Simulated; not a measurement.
# C, fcc: geometry optimisation

All numbers below come from DFT, revPBE, plane waves (420 eV) with PAW, scalar-relativistic. (PAW data from PBE, frozen cores regenerated.)

k-point mesh 18×18×18, Fermi-Dirac smearing 0.1 eV, no spin polarisation. Cell and atoms relax.

Starting structure:

```yaml
crystal:
  lattice:
    - [0.0, 1.4900140304, 1.4900140304]
    - [1.4900140304, 0.0, 1.4900140304]
    - [1.4900140304, 1.4900140304, 0.0]
  atoms:
    - { symbol: C, position: [0.0, 0.0, 0.0] }
hamiltonian:
  xc: revpbe
  pseudopotentials:
    kind: paw
    paw:
      C: "pseudopotentials/C.paw"
basis:
  ecutwfc: 420
  fft_grid_basis: typed
kpoints:
  mp_grid: { grid: [18, 18, 18], shift: [0, 0, 0] }
magnetization:
  spin_polarized: false
scf:
  occupations: { method: fermi_dirac, width: 0.1 }
relax:
  max_steps: 60
  f_tol: 0.01
  cell: {}
```

Task: The pressure at the start is 21.3 GPa. By how much does the volume change?

Result: From 6.62 to 7.44 Å³ per atom, 12.5 %. The final cell has a = 3.099 Å.

Task: How much energy does the relaxation gain?

Result: 50.0 meV per atom.

The revPBE relaxation behind this needed 3.2 s on 2 threads of Arm Neoverse V2. The host was shared with other jobs. The program was a development build.
